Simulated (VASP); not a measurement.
Set up this calculation in VASP 6.6.1, as the native input.

```
Task                   : single point
Functional             : PBE
Potentials or basis    : VASP PAW PBE potentials, release 64 (Ce, N)
Cutoff                 : 520 eV
k mesh                 : 7 × 7 × 7
Occupations            : gaussian, width 0.05 eV
Spin                   : collinear spin, random start
Starting moments       : [0.08, 0.0] μB
Hubbard terms          : Ce f U = 5 eV
Further INCAR settings : ALGO = Normal; EDIFF = 1e-06; NBANDS = 20
```

The structure of CeN lies in POSCAR:

```
CeN
1.0
    0.0000000000      2.5055025500      2.5055025500
    2.5055025500      0.0000000000      2.5055025500
    2.5055025500      2.5055025500      0.0000000000
Ce N
1 1
Direct
    0.5000000000      0.5000000000      0.5000000000
    0.0000000000      0.0000000000      0.0000000000
```

The cell was built by a generator and isn't the measured one.

These files were run (other wordings do the same):

INCAR

```
SYSTEM = CeN
ALGO     = Normal         ! electronic algorithm
EDIFF    = 1E-6           ! SCF threshold, eV
ENCUT    = 520            ! plane-wave cutoff, eV
GGA      = PE             ! functional
ISIF     = 2              ! what is computed and relaxed
ISMEAR   = 0              ! smearing method
ISPIN    = 2              ! spin polarisation
LASPH    = .True.         ! aspherical terms in the spheres
LCHARG   = .True.         ! write CHGCAR
LDAU     = .True.         ! DFT+U
LDAUJ    = 0 0          
LDAUL    = 3 -1           ! shell
LDAUPRINT= 1            
LDAUTYPE = 2            
LDAUU    = 5 0            ! U, eV
LELF     = .True.         ! ELF
LMAXMIX  = 6              ! l up to which the mixer works
LORBIT   = 11             ! projections on sites
LREAL    = .False.        ! projectors in reciprocal space
LVHAR    = .True.       
LWAVE    = .False.        ! write WAVECAR
MAGMOM   = 0.08 0         ! initial moments
NBANDS   = 20             ! bands
NELM     = 120            ! most SCF steps
PREC     = Accurate       ! precision mode
SIGMA    = 0.05           ! smearing width, eV
```

KPOINTS

```
k-points
0
Gamma
  7 7 7
  0 0 0
```

Potentials or basis: VASP PAW PBE potentials, release 64 (Ce, N).

Command:

```bash
$ cat potpaw_PBE.64/Ce/POTCAR potpaw_PBE.64/N/POTCAR > POTCAR
$ mpirun -np 1 vasp_std > vasp.out
```

It gave:

```
Pressure                                              : 4.2 GPa
Band gap on the k mesh                                : none (metal or under the smearing width)
Net moment                                            : 0.00 μB per cell
Valence electrons inside the program's atomic spheres : Ce 9.61; N 3.64
```

Caveat: the magnetic or orbital state may not be the lowest; spin-orbit coupling is left out, which moves the levels of the heavy elements.

Wall time 63 s on 1 thread of Intel(R) Xeon(R) Platinum 8488C (Sapphire Rapids) (shared host), peak memory 0.19 GiB.
